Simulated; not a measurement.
## Relaxing Nb

All numbers below come from DFT PBE, scalar-relativistic, plane waves, PAW. Cutoff 420 eV, Γ-centred k mesh, Gaussian smearing, no spin polarisation in the final step.

The start is a random cell of Nb without symmetry, drawn with lower limits on the distances.

```
Nb
1.0
     3.53155    0.00000    0.00000
     1.51620    4.07190    0.00000
    -0.58751   -0.69758    2.85978
Nb
2
Direct
  0.10545 0.81562 0.05626
  0.65686 0.38149 0.07178
```

Cell and atoms relax at zero pressure; the relaxation can't lower the symmetry of the start. After a coarse first stage the cell is made exact in the group found at 0.06 Å.

Task: Describe the relaxed structure.

Result: It ends in Im-3m (No. 229). The result has the bcc structure. Conventional cell: a = 3.310 Å. Nb has 8 Nb at 2.87 Å and 6 Nb at 3.31 Å.

```xyz
1
Lattice="-1.6549 1.6549 1.6549 1.6549 -1.6549 1.6549 1.6549 1.6549 -1.6549" Properties=species:S:1:pos:R:3 pbc="T T T"
Nb    0.0000    0.0000    0.0000
```

Task: What are its volume, density and gap?

Result: The volume per atom is 18.13 Å³, the density is 8.51 g/cm³ and the gap on the 24×24×24 mesh is 0 eV (a metal).

The final run used a 24×24×24 mesh on its 1-atom cell and 0.10 eV smearing. Symmetry constrained the relaxation, so the result can be a saddle point.

Run times: of two timed runs behind this (PBE cell relaxation), the shorter took 48 s of wall time and the longer 3.3 min, on one thread (processor not recorded). The program was a development build.
